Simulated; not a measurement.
# LaSe (rocksalt): how the settings move a single-point run

Aim: see which settings change the result for LaSe (rocksalt), by how much, and at what cost.

Computed with an electronic-structure code (reference: DFT PBE, spin-orbit coupling, plane waves, PAW, unless a step's input says otherwise).

3 further runs of the same task are left out: 2 that didn't finish, 1 set aside as unsound or not needed.

## (1) The system as given

It takes space group Fm-3m (No. 225, cubic). Conventional cell: a = 6.106 Å, b = 6.106 Å, c = 6.106 Å, α = 90.00°, β = 90.00°, γ = 90.00°. La (site symmetry m-3m) has 6 Se at 3.05 Å as nearest neighbours. Se (site symmetry m-3m) is surrounded by 6 La at 3.05 Å.

As a file:

```
CELL_PARAMETERS angstrom
0.00000 3.05295 3.05295
3.05295 0.00000 3.05295
3.05295 3.05295 0.00000
ATOMIC_POSITIONS crystal
La 0.50000 0.50000 0.50000
Se 0.00000 0.00000 0.00000
```

## (2) Reference

Input file input.yaml:

```yaml
crystal:
  lattice:
    - [0.0, 3.0529515196, 3.0529515196]
    - [3.0529515196, 0.0, 3.0529515196]
    - [3.0529515196, 3.0529515196, 0.0]
  atoms:
    - { symbol: La, position: [0.5, 0.5, 0.5] }
    - { symbol: Se, position: [0.0, 0.0, 0.0] }
basis:
  ecutwfc: 420
  ecutrho_ratio: 4
kpoints:
  mp_grid: { grid: [10, 10, 10] }
hamiltonian:
  xc: pbe
scf:
  occupations: { method: gaussian, width: 0.05 }
output:
  forces: true
  stress: true
  eigenvalues: true
  populations: true
  hubbard: { sites: [{ species: La, l: f }] }
magnetization:
  noncollinear: true
  spin_orbit: true
```

The run is started by

```
$ dft run input.yaml --threads 4 --pin off --max-ram 8192MiB --backend cpu --events-out ev --progress --plain --runs-dir out
```

From the output:

```text
[...]
Basis set: ecut = 420 eV, 1139 PW (Γ), exchange–correlation on 60×60×60 points (8 copies of the dense FFT grid, shifted against one another)
[...]
Magnetic group: BNS 225.117 (UNI 1619), of the structure as read, at distance tolerance 3.8e-5 Å
k-points: 47 of 1000
[...]
SCF iter   1: F=—  HF=-11729.890556 eV  |F-HF|=—  |Δ(HF+E_count)|=         —  Δρ=6.32e-2  dr2=4.72e0  dr2_m=0.00e0 (ungated)  ethr=3.10e-3  |M|=0.00e0 ∫|m|=0.00e0 μB  |m|>n=0.0e0 m-floor=0.0e0 τ_xc=0.0e0  β_m=0.30  ⟨swp⟩=4.1  Hψ=3679  notcnv=0
preconditioner: auto → Kerker (q_TF=auto, 2.409 Å⁻¹)  [metal: Δε(μ)=0.030 eV  Ē_g=8.854 eV  σ=0.050 eV  W_gap=0.33  n_scr=14 (ndim 8)  ℏωp=17.7 eV  f_vac=0.000  D(μ)=3.12/eV (n_scr^D=26)]
[...]
SCF iter   2: F=—  HF=-11729.107877 eV  |F-HF|=—  |Δ(HF+E_count)|=   7.83e-1  Δρ=3.53e-2  dr2=1.35e0  dr2_m=0.00e0 (ungated)  ethr=3.10e-3  |M|=0.00e0 ∫|m|=0.00e0 μB  |m|>n=0.0e0 m-floor=0.0e0 τ_xc=0.0e0  β_m=0.43  ⟨swp⟩=4.3  Hψ=1709  notcnv=0  defer=114
[...]
SCF iter   8: F=—  HF=-11728.636195 eV  |F-HF|=—  |Δ(HF+E_count)|=   5.36e-7  Δρ=8.01e-6  dr2=4.38e-8  dr2_m=0.00e0 (ungated)  ethr=3.70e-10  |M|=0.00e0 ∫|m|=0.00e0 μB  |m|>n=0.0e0 m-floor=0.0e0 τ_xc=0.0e0  β_m=0.94  ⟨swp⟩=14.4  Hψ=5572  notcnv=0
SCF iter   9: F=-11728.636195 eV  HF=-11728.636195 eV  |F-HF|=8.80e-9  |Δ(HF+E_count)|=   1.45e-8  Δρ=3.56e-6  dr2=9.01e-9  dr2_m=0.00e0 (ungated)  ethr=1.62e-10  |M|=0.00e0 ∫|m|=0.00e0 μB  |m|>n=0.0e0 m-floor=0.0e0 τ_xc=0.0e0  ⟨swp⟩=3.1  Hψ=3099  notcnv=0
[...]
SCF converged after 9 iterations
Magnetization: |M| = 0.0000 μB,  M = (+0.0000, +0.0000, +0.0000) μB
[...]
Free energy (F): -11728.636195 eV
[...]
E sigma→0 (E₀):  -11728.635683 eV
[...]
Fermi energy:    11.933221 eV
[...]
  P = ⅓ Tr σ = 0.0000 GPa (0.000 kbar)
[...]
```

Run time: 12 s. Hardware: 4 threads of AMD EPYC (Zen 3), shared host; peak memory 0.71 GiB.

## (3) Changed: dispersion d3bj, occupations.width 0.2

Changes to input.yaml since step 2:

```diff
@@ -15,4 +15,5 @@
   xc: pbe
+  dispersion: d3bj
 scf:
-  occupations: { method: gaussian, width: 0.05 }
+  occupations: { method: gaussian, width: 0.2 }
 output:
@@ -20,5 +21,2 @@
   stress: true
-  eigenvalues: true
-  populations: true
-  hubbard: { sites: [{ species: La, l: f }] }
 magnetization:
```

The run is started by

```
$ dft run input.yaml --threads 4 --pin off --max-ram 8192MiB --backend cpu --events-out ev --progress --plain --runs-dir out
```

What it wrote, shortened:

```text
Warning: RAYON_NUM_THREADS=4 ignored (pool sized by the plan → 4); use --threads N
[...]
Pseudopotentials: kind: paw_fr
Pseudopotential: La, paw_fr, valence charge 11, recommended cutoff 420 eV (normal), La.paw#standard-fr
Pseudopotential: Se, paw_fr, valence charge 16, recommended cutoff 420 eV (normal), Se.paw#standard-fr
Functional definition: PBE
[...]
non-collinear run that drives no moment, with spin-orbit: no starting moment large enough to seed its density (crystal.atoms[].spin), no starting occupations that ask for one, no magnetisation constraint and no magnetic field, so the semilocal B_xc is pinned to zero
Crystal: 2 atoms, lattice volume = 56.910 Å³
Basis set: ecut = 420 eV, 1139 PW (Γ), exchange–correlation on 60×60×60 points (8 copies of the dense FFT grid, shifted against one another)
Bands: 36, of which v1, the nominal top of the filled ones, is band 27 counted from 1 (26 counted from 0)
Symmetry: 48 space group operations + 48 with time reversal
Magnetic group: BNS 225.117 (UNI 1619), of the structure as read, at distance tolerance 3.8e-5 Å
k-points: 47 of 1000
Projection manifold: j_resolved (fully-relativistic pseudo-atomic orbitals)
[...]
SCF iter   1: F=—  HF=-11730.746550 eV  |F-HF|=—  |Δ(HF+E_count)|=         —  Δρ=6.46e-2  dr2=4.91e0  dr2_m=0.00e0 (ungated)  ethr=3.10e-3  |M|=0.00e0 ∫|m|=0.00e0 μB  |m|>n=0.0e0 m-floor=0.0e0 τ_xc=0.0e0  β_m=0.30  ⟨swp⟩=3.2  Hψ=3423  notcnv=0
[...]
spin=Noncollinear: Kerker preconditioning applied to the charge; magnetization (m_x, m_y, m_z) channels mix plain (no charge-response kernel on spin).
[...]
SCF iter   9: F=-11729.477514 eV  HF=-11729.477514 eV  |F-HF|=1.34e-8  |Δ(HF+E_count)|=   1.49e-8  Δρ=4.92e-6  dr2=8.77e-9  dr2_m=0.00e0 (ungated)  ethr=3.70e-10  |M|=0.00e0 ∫|m|=0.00e0 μB  |m|>n=0.0e0 m-floor=0.0e0 τ_xc=0.0e0  ⟨swp⟩=13.6  Hψ=5298  notcnv=0
[...]
SCF converged after 9 iterations
Magnetization: |M| = 0.0000 μB,  M = (+0.0000, +0.0000, +0.0000) μB
Absolute magnetization: 0.0000 μB (∫|m|)
  site 0: m = (+0.0000, +0.0000, +0.0000) μB, |m| = 0.0000 μB  (R = 1.26 Å)
  site 1: m = (+0.0000, +0.0000, +0.0000) μB, |m| = 0.0000 μB  (R = 1.26 Å)
Free energy (F): -11729.477514 eV
[...]
E sigma→0 (E₀):  -11729.463723 eV
Entropy (-TS):   -0.027581 eV (-13.791 meV/atom)
Fermi energy:    11.919008 eV
[...]
--- Forces (eV/Å), atoms counted from 1 ---
  atom   1  La    -0.00000000     0.00000000    -0.00000000
  atom   2  Se     0.00000000    -0.00000000     0.00000000
[...]
--- Stress (GPa, compression-positive) ---
       -2.395957       0.000000       0.000000
        0.000000      -2.395957      -0.000000
       -0.000000      -0.000000      -2.395957
  P = ⅓ Tr σ = -2.3960 GPa (-23.960 kbar)
```

Wall time 8.9 s (4 threads of AMD EPYC (Zen 3), shared host); peak memory 0.69 GiB.

The energy moves by -414.0 meV/atom, nearly all of it the dispersion term itself (-414.4 meV/atom); that offset belongs to the model and is no gain or loss of stability; the pressure goes from 0.0 to -2.4 GPa.

## (4) Variant: xc rpbe, dr2_threshold 1.0e-08

Changes to input.yaml since step 2:

```diff
@@ -14,5 +14,6 @@
 hamiltonian:
-  xc: pbe
+  xc: rpbe
 scf:
   occupations: { method: gaussian, width: 0.05 }
+  convergence: { dr2_threshold: 1.0e-08 }
 output:
@@ -20,5 +21,2 @@
   stress: true
-  eigenvalues: true
-  populations: true
-  hubbard: { sites: [{ species: La, l: f }] }
 magnetization:
```

The run is started by

```
$ dft run input.yaml --threads 4 --pin off --max-ram 8192MiB --backend cpu --events-out ev --progress --plain --runs-dir out
```

What it wrote, shortened:

```text
Warning: output.stress: scf.convergence.dr2_threshold = 1e-8 eV is looser than the 2e-10 eV advised for a printed stress (1e-10 eV for each atom of the cell: 2). What an SCF threshold leaves in a stress goes as its square root, and in the free energy as the threshold itself, and one [...]
Warning: RAYON_NUM_THREADS=4 ignored (pool sized by the plan → 4); use --threads N
[...]
[... 3 set-up lines as earlier in the session ...]
Functional definition: RPBE
[...]
non-collinear run that drives no moment, with spin-orbit: no starting moment large enough to seed its density (crystal.atoms[].spin), no starting occupations that ask for one, no magnetisation constraint and no magnetic field, so the semilocal B_xc is pinned to zero
Crystal: 2 atoms, lattice volume = 56.910 Å³
[...]
spin=Noncollinear: Kerker preconditioning applied to the charge; magnetization (m_x, m_y, m_z) channels mix plain (no charge-response kernel on spin).
[...]
SCF iter  10: F=-11744.233621 eV  HF=-11744.233621 eV  |F-HF|=2.18e-11  |Δ(HF+E_count)|=   7.06e-9  Δρ=1.44e-7  dr2=1.81e-11  dr2_m=0.00e0 (ungated)  ethr=3.70e-11  |M|=0.00e0 ∫|m|=0.00e0 μB  |m|>n=0.0e0 m-floor=0.0e0 τ_xc=0.0e0  ⟨swp⟩=4.0  Hψ=2705  notcnv=0
[...]
SCF converged after 10 iterations
Magnetization: |M| = 0.0000 μB,  M = (+0.0000, +0.0000, +0.0000) μB
Absolute magnetization: 0.0000 μB (∫|m|)
  site 0: m = (+0.0000, +0.0000, +0.0000) μB, |m| = 0.0000 μB  (R = 1.26 Å)
  site 1: m = (+0.0000, +0.0000, +0.0000) μB, |m| = 0.0000 μB  (R = 1.26 Å)
Free energy (F): -11744.233621 eV
[...]
E sigma→0 (E₀):  -11744.233120 eV
Entropy (-TS):   -0.001002 eV (-0.501 meV/atom)
Fermi energy:    12.054921 eV
[...]
--- Forces (eV/Å), atoms counted from 1 ---
  atom   1  La     0.00000000     0.00000000     0.00000000
  atom   2  Se     0.00000000    -0.00000000    -0.00000000
[...]
--- Stress (GPa, compression-positive) ---
        1.719298       0.000000       0.000000
        0.000000       1.719298      -0.000000
        0.000000       0.000000       1.719298
  P = ⅓ Tr σ = 1.7193 GPa (17.193 kbar)
```

It took 9.9 s on 4 threads of AMD EPYC (Zen 3), shared host; peak memory 0.7 GiB.

Total energies don't compare across a change of functional; the pressure goes from 0.0 to 1.7 GPa. At this fixed cell a higher pressure means that this functional prefers a larger volume than the reference.

## (5) Changing settings: ecutwfc 700 eV, accuracy high

Changes to input.yaml since step 2:

```diff
@@ -9,3 +9,3 @@
 basis:
-  ecutwfc: 420
+  ecutwfc: "700 eV"
   ecutrho_ratio: 4
@@ -20,5 +20,2 @@
   stress: true
-  eigenvalues: true
-  populations: true
-  hubbard: { sites: [{ species: La, l: f }] }
 magnetization:
@@ -26 +23,2 @@
   spin_orbit: true
+accuracy: high
```

The run is started by

```
$ dft run input.yaml --threads 4 --pin off --max-ram 8192MiB --backend cpu --events-out ev --progress --plain --runs-dir out
```

What it wrote, shortened:

```text
Warning: RAYON_NUM_THREADS=4 ignored (pool sized by the plan → 4); use --threads N
[...]
[... 4 set-up lines as earlier in the session ...]
[...]
non-collinear run that drives no moment, with spin-orbit: no starting moment large enough to seed its density (crystal.atoms[].spin), no starting occupations that ask for one, no magnetisation constraint and no magnetic field, so the semilocal B_xc is pinned to zero
Crystal: 2 atoms, lattice volume = 56.910 Å³
Basis set: ecut = 700 eV, 2421 PW (Γ), exchange–correlation on 90×90×90 points (8 copies of the dense FFT grid, shifted against one another)
Bands: 36, of which v1, the nominal top of the filled ones, is band 27 counted from 1 (26 counted from 0)
[...]
SCF iter  10: F=-11728.637117 eV  HF=-11728.637117 eV  |F-HF|=3.64e-12  |Δ(HF+E_count)|=   3.10e-9  Δρ=5.33e-8  dr2=2.95e-12  dr2_m=0.00e0 (ungated)  ethr=1.00e-12  |M|=0.00e0 ∫|m|=0.00e0 μB  |m|>n=0.0e0 m-floor=0.0e0 τ_xc=0.0e0  ⟨swp⟩=5.3  Hψ=4056  notcnv=0
[...]
SCF converged after 10 iterations
Magnetization: |M| = 0.0000 μB,  M = (+0.0000, +0.0000, +0.0000) μB
Absolute magnetization: 0.0000 μB (∫|m|)
  site 0: m = (+0.0000, +0.0000, +0.0000) μB, |m| = 0.0000 μB  (R = 1.26 Å)
  site 1: m = (+0.0000, +0.0000, +0.0000) μB, |m| = 0.0000 μB  (R = 1.26 Å)
Free energy (F): -11728.637117 eV
[...]
E sigma→0 (E₀):  -11728.636605 eV
Entropy (-TS):   -0.001024 eV (-0.512 meV/atom)
Fermi energy:    11.933068 eV
[...]
--- Forces (eV/Å), atoms counted from 1 ---
  atom   1  La     0.00000000    -0.00000000     0.00000000
  atom   2  Se     0.00000000    -0.00000000     0.00000000
[...]
--- Stress (GPa, compression-positive) ---
       -0.002763      -0.000000       0.000000
       -0.000000      -0.002763       0.000000
        0.000000      -0.000000      -0.002763
  P = ⅓ Tr σ = -0.0028 GPa (-0.028 kbar)
```

Run time: 18 s. Hardware: 4 threads of AMD EPYC (Zen 3), shared host; peak memory 0.99 GiB.

Changing the cutoff and accuracy level hardly moves the energy: -0.5 meV/atom. Cost: 10 SCF cycles against 9, 18 s against 12 s.

## (6) Variant: dispersion d4, dr2_threshold 1.0e-08

Changes to input.yaml since step 2:

```diff
@@ -15,4 +15,6 @@
   xc: pbe
+  dispersion: d4
 scf:
   occupations: { method: gaussian, width: 0.05 }
+  convergence: { dr2_threshold: 1.0e-08 }
 output:
@@ -20,5 +22,2 @@
   stress: true
-  eigenvalues: true
-  populations: true
-  hubbard: { sites: [{ species: La, l: f }] }
 magnetization:
```

The run is started by

```
$ dft run input.yaml --threads 4 --pin off --max-ram 8192MiB --backend cpu --events-out ev --progress --plain --runs-dir out
```

What it wrote, shortened:

```text
Warning: output.stress: scf.convergence.dr2_threshold = 1e-8 eV is looser than the 2e-10 eV advised for a printed stress (1e-10 eV for each atom of the cell: 2). What an SCF threshold leaves in a stress goes as its square root, and in the free energy as the threshold itself, and one [...]
Warning: RAYON_NUM_THREADS=4 ignored (pool sized by the plan → 4); use --threads N
[...]
[... 4 set-up lines as earlier in the session ...]
[...]
non-collinear run that drives no moment, with spin-orbit: no starting moment large enough to seed its density (crystal.atoms[].spin), no starting occupations that ask for one, no magnetisation constraint and no magnetic field, so the semilocal B_xc is pinned to zero
Crystal: 2 atoms, lattice volume = 56.910 Å³
[...]
spin=Noncollinear: Kerker preconditioning applied to the charge; magnetization (m_x, m_y, m_z) channels mix plain (no charge-response kernel on spin).
[...]
SCF iter   9: F=-11729.363125 eV  HF=-11729.363125 eV  |F-HF|=8.96e-9  |Δ(HF+E_count)|=   1.40e-8  Δρ=3.63e-6  dr2=9.20e-9  dr2_m=0.00e0 (ungated)  ethr=3.70e-11  |M|=0.00e0 ∫|m|=0.00e0 μB  |m|>n=0.0e0 m-floor=0.0e0 τ_xc=0.0e0  ⟨swp⟩=14.5  Hψ=5218  notcnv=0
[...]
SCF converged after 9 iterations
Magnetization: |M| = 0.0000 μB,  M = (+0.0000, +0.0000, +0.0000) μB
Absolute magnetization: 0.0000 μB (∫|m|)
  site 0: m = (+0.0000, +0.0000, +0.0000) μB, |m| = 0.0000 μB  (R = 1.26 Å)
  site 1: m = (+0.0000, +0.0000, +0.0000) μB, |m| = 0.0000 μB  (R = 1.26 Å)
Free energy (F): -11729.363125 eV
[...]
E sigma→0 (E₀):  -11729.362613 eV
Entropy (-TS):   -0.001024 eV (-0.512 meV/atom)
Fermi energy:    11.933221 eV
[...]
--- Forces (eV/Å), atoms counted from 1 ---
  atom   1  La    -0.00000000     0.00000000     0.00000000
  atom   2  Se     0.00000000    -0.00000000    -0.00000000
[...]
--- Stress (GPa, compression-positive) ---
       -2.130366      -0.000000       0.000000
       -0.000000      -2.130366       0.000000
        0.000000       0.000000      -2.130366
  P = ⅓ Tr σ = -2.1304 GPa (-21.304 kbar)
```

Run time: 8.3 s. Hardware: 4 threads of AMD EPYC (Zen 3), shared host; peak memory 0.69 GiB.

The energy moves by -363.5 meV/atom, nearly all of it the dispersion term itself (-363.5 meV/atom); that offset belongs to the model and is no gain or loss of stability; the pressure goes from 0.0 to -2.1 GPa.

## (7) All runs together

```
                                      run     ending                                           energy change  pressure (GPa)  gap (eV)  force (eV/Å)  cycles   time
                                reference  converged                                                       0             0.0      0.00          0.00       9   12 s
1: dispersion d3bj, occupations.width 0.2  converged  -414.0 meV/atom (σ→0) (offset of the dispersion model)            -2.4      0.00          0.00       9  8.9 s
        2: xc rpbe, dr2_threshold 1.0e-08  converged                                          not comparable             1.7      0.00          0.00      10  9.9 s
         3: ecutwfc 700 eV, accuracy high  converged                                           -0.5 meV/atom             0.0      0.00          0.00      10   18 s
  4: dispersion d4, dr2_threshold 1.0e-08  converged        -363.5 meV/atom (offset of the dispersion model)            -2.1      0.00          0.00       9  8.3 s
```

Times don't compare one to one where runs were asked for different outputs or read a saved state (see the inputs); cycles may leave out searches for a lower state.

Residual by cycle in the longest SCF loop of each run; runs are numbered as in the table. The quantity is the density residual dr2, in eV.

```
cycle  reference    run 1    run 2    run 3    run 4
    1       4.72     4.91     4.75     4.72     4.72
    2       1.35     1.32     1.38     1.35     1.35
    3     0.0812    0.245   0.0842   0.0819   0.0812
    4     0.0062  0.00736  0.00657  0.00622   0.0062
    5    0.00115   8.2e-4  0.00121  0.00113  0.00115
    6     1.3e-4   1.6e-4   1.4e-4   1.3e-4   1.3e-4
    7     9.1e-7   1.2e-5   2.0e-6   9.3e-7   9.1e-7
    8     4.4e-8   8.2e-7   1.1e-7   7.6e-8   4.3e-8
    9     9.0e-9   8.8e-9   1.9e-8   8.2e-9   9.2e-9
   10          -        -  1.8e-11  3.0e-12        -
```

«ecutwfc 700 eV, accuracy high» moves the energy by -0.5 meV/atom. Of the variants the dearest is «ecutwfc 700 eV, accuracy high» (18 s), the cheapest «dispersion d4, dr2_threshold 1.0e-08» (8.3 s), on a shared host.
